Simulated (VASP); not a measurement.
Write the native input for VASP 6.6.1 that does the following.

```yaml
Task: single point
Functional: PBEsol
Potentials_or_basis: VASP PAW PBE potentials, release 64 (Cr_pv, Te)
Cutoff: 520 eV
k_mesh: 6 × 6 × 6
Occupations: gaussian, width 0.05 eV
Spin: collinear spin, ferromagnetic start
Starting_moments: "[3.0, 0.0] μB"
Hubbard_terms: Cr d U = 7 eV
Further_INCAR_settings: ALGO = Normal; EDIFF = 1e-06
```

The structure of CrTe lies in POSCAR:

```
CrTe
1.0
    0.0000000000      2.9896694500      2.9896694500
    2.9896694500      0.0000000000      2.9896694500
    2.9896694500      2.9896694500      0.0000000000
Cr Te
1 1
Direct
    0.5000000000      0.5000000000      0.5000000000
    0.0000000000      0.0000000000      0.0000000000
```

The cell comes from a database or a generator and needn't be the stable form of this composition.

One way to write it, as run:

INCAR

```
SYSTEM = CrTe
ALGO     = Normal         ! electronic algorithm
EDIFF    = 1E-6           ! SCF threshold, eV
ENCUT    = 520            ! plane-wave cutoff, eV
GGA      = PS             ! functional
ISIF     = 2              ! what is computed and relaxed
ISMEAR   = 0              ! smearing method
ISPIN    = 2              ! spin polarisation
LASPH    = .TRUE.         ! aspherical terms in the spheres
LCHARG   = .FALSE.        ! write CHGCAR
LDAU     = .TRUE.         ! DFT+U
LDAUJ    = 0 0          
LDAUL    = 2 -1           ! shell
LDAUPRINT= 1            
LDAUTYPE = 2            
LDAUU    = 7 0            ! U, eV
LMAXMIX  = 4              ! l up to which the mixer works
LORBIT   = 11             ! projections on sites
LREAL    = .FALSE.        ! projectors in reciprocal space
LWAVE    = .FALSE.        ! write WAVECAR
MAGMOM   = 3 0            ! initial moments
NELM     = 100            ! most SCF steps
PREC     = Accurate       ! precision mode
SIGMA    = 0.05           ! smearing width, eV
```

KPOINTS

```
k-points
0
G
  6 6 6
  0 0 0
```

Potentials or basis: VASP PAW PBE potentials, release 64 (Cr_pv, Te).

The run is started by

```console
$ cat potpaw_PBE.64/Cr_pv/POTCAR potpaw_PBE.64/Te/POTCAR > POTCAR
$ mpirun -np 1 vasp_std > vasp.out
```

It gave:

- Pressure: -4.4 GPa
- Band gap on the k mesh: none (metal or under the smearing width)
- Net moment: 4.00 μB per cell
- Site moments: Cr +4.20; Te -0.35 μB
- Valence electrons inside the program's atomic spheres: Cr 10.55; Te 3.39

Caveat: the PAW data sets were made with another functional, which shifts forces and pressure a little; a cell with one magnetic atom can't hold antiferromagnetic order, which such compounds often take; the U is typed as a test and isn't derived for this compound.

It took 14 s on 1 thread of Intel(R) Xeon(R) 6975P-C (Granite Rapids), on a shared host, peak memory 0.2 GiB.
